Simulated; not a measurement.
Computed with DFT PBE, scalar-relativistic, plane waves, PAW. Settings: cutoff 420 eV, Γ-centred meshes spaced at most about 0.3 Å⁻¹, and about 0.25 Å⁻¹ or finer for metals (2π included), Gaussian smearing. No spin polarisation in the final relaxations.

All energies are static (0 K, no zero-point motion). All come from trial cells, and lower structures may exist.

Question: Order these relaxed structures of In2GeO by energy, lowest first, with the energy over the lowest of them.
A.

```
CELL_PARAMETERS angstrom
4.15636 0.00000 0.00000
-2.07818 3.59951 0.00000
0.00000 0.00000 7.15656
ATOMIC_POSITIONS crystal
In 0.66667 0.33333 0.72236
In 0.66667 0.33333 0.27764
Ge 0.00000 0.00000 0.50000
O 0.66667 0.33333 0.00000
```

B.

```
CELL_PARAMETERS angstrom
5.06777 0.00000 0.00000
-2.53389 4.38882 0.00000
0.00000 0.00000 3.93823
ATOMIC_POSITIONS crystal
In 0.33333 0.66667 0.74249
In 0.66667 0.33333 0.25751
Ge 0.00000 0.00000 0.00000
O 0.00000 0.00000 0.50000
```

C.

```
CELL_PARAMETERS angstrom
3.82181 0.00000 0.00000
0.00000 3.82181 0.00000
0.00000 0.00000 5.30032
ATOMIC_POSITIONS crystal
In 0.00000 0.00000 0.00000
In 0.50000 0.50000 0.50000
Ge 0.00000 0.00000 0.50000
O 0.50000 0.50000 0.00000
```

D.

```
CELL_PARAMETERS angstrom
3.94113 0.00000 0.00000
0.00000 3.94113 0.00000
0.00000 0.00000 5.98703
ATOMIC_POSITIONS crystal
In 0.00000 0.50000 0.19371
In 0.50000 0.00000 0.80629
Ge 0.50000 0.50000 0.50000
O 0.00000 0.00000 0.00000
```

Answer: D (0 meV/atom), C (135 meV/atom), A (168 meV/atom), B (236 meV/atom). Forms: D P-4m2; C P4/mmm; A P-6m2; B P-3m1. Counting Ge or In atoms around O (for each partner element, those within 1.25 times its shortest distance or 1.15 times the sum of covalent radii, where it is the nearest in units of that sum or under 1.3; the shortest distance is added where it exceeds 1.18 times the sum of covalent radii): D has O 4; C has O 6 from 2.7 Å; A has O 2; B has O 2.

Cells relaxed within their symmetry can be saddle points. Some candidate types were left out of the draw beforehand, so a known form may be missing.

Cost: 4 of the runs behind this (PBE cell relaxation; inputs of 4 atoms) took 3.3 to 14 min of wall time each, on one thread of Intel Xeon at 2.5 GHz (Skylake/Cascade Lake). Launch command: `dft run input.yaml --threads 1 --pin off --max-ram 2560MiB --backend cpu --events-out ev --progress --plain --runs-dir out`. The hosts were shared, so the times are rough. The program was a development build.
